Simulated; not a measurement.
All numbers below come from an electronic-structure code, DFT PBE, scalar-relativistic, plane waves, PAW. All cells share a 420 eV cutoff and Γ-centred k meshes spaced at most about 0.3 Å⁻¹ (about 0.25 or finer for metals, 2π included). No spin polarisation.

These are static total energies at zero pressure.

Problem. Which of these relaxed structures of Hf₂SeS₃ is the lowest in energy?
A.

```cif
data_structure
_symmetry_space_group_name_H-M 'P6/mmm'
_symmetry_Int_Tables_number 191
_cell_length_a 6.5969
_cell_length_b 6.5969
_cell_length_c 3.3635
_cell_angle_alpha 90.000
_cell_angle_beta 90.000
_cell_angle_gamma 120.000
_cell_volume 126.77
loop_
_atom_site_label
_atom_site_type_symbol
_atom_site_symmetry_multiplicity
_atom_site_Wyckoff_symbol
_atom_site_fract_x
_atom_site_fract_y
_atom_site_fract_z
_atom_site_occupancy
Hf1 Hf 2 c 0.33333 0.66667 0.00000 1
Se1 Se 1 a 0.00000 0.00000 0.00000 1
S1 S 3 g 0.50000 0.00000 0.50000 1
```

B.

```cif
data_structure
_symmetry_space_group_name_H-M 'P-4m2'
_symmetry_Int_Tables_number 115
_cell_length_a 4.5989
_cell_length_b 4.5989
_cell_length_c 6.7978
_cell_angle_alpha 90.000
_cell_angle_beta 90.000
_cell_angle_gamma 90.000
_cell_volume 143.77
loop_
_atom_site_label
_atom_site_type_symbol
_atom_site_symmetry_multiplicity
_atom_site_Wyckoff_symbol
_atom_site_fract_x
_atom_site_fract_y
_atom_site_fract_z
_atom_site_occupancy
Hf1 Hf 2 g 0.50000 0.00000 0.21680 1
Se1 Se 1 c 0.50000 0.50000 0.50000 1
S1 S 2 e 0.00000 0.00000 0.26773 1
S2 S 1 b 0.50000 0.50000 0.00000 1
```

Solution. B. The other, A, lies 106 meV/atom higher. Forms: B P-4m2; A P6/mmm. Counting S or Se atoms around Hf (for each partner element, those within 1.25 times its shortest distance or 1.15 times the sum of covalent radii, where it is the nearest in units of that sum or under 1.3; a plus sign parts groups by distance over the sum of covalent radii): B has Hf 2+4; A has Hf 6+3. Both come from invented guesses.

These runs have no spin–orbit coupling, which can matter for Hf. Cells relaxed within their symmetry can be saddle points. Some candidate types were left out of the draw beforehand, so a known form may be missing.
